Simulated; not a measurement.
Y₃Ti: rattling a relaxed structure

All numbers below come from an electronic-structure code, DFT PBE, scalar-relativistic, plane waves, PAW. Settings: cutoff 420 eV, Γ-centred mesh 10×10×10 on the computed 4-atom cell, Gaussian smearing of 0.10 eV; no spin polarisation.

The cell below (4 atoms, Pm-3m (No. 221)) is relaxed within its symmetry. It is a trial structure, and others of Y₃Ti can lie lower.

```xyz
4
Lattice="4.8184 0.0000 0.0000 0.0000 4.8184 0.0000 0.0000 0.0000 4.8184" Properties=species:S:1:pos:R:3 pbc="T T T"
Y     0.0000    2.4092    2.4092
Y     2.4092    0.0000    2.4092
Y     2.4092    2.4092    0.0000
Ti    0.0000    0.0000    0.0000
```

For the test a repeat of it with 8 atoms was strained at random by about 1.5 %, the atoms were moved at random (σ = 0.15 Å), and all was relaxed without symmetry on a coarse k mesh with 0.1 eV smearing.

For metals, differences of a few meV/atom aren't resolved.

(1) What happens?

Answers

(1) It returns to Pm-3m (No. 221), within 1 meV/atom of the start's energy. So it is a local minimum, stable against the distortions that fit this cell and this draw; softer or longer ones aren't excluded.

Cost: 3 runs of about 18 core-minutes in all, on Arm Neoverse N1 (shared hosts).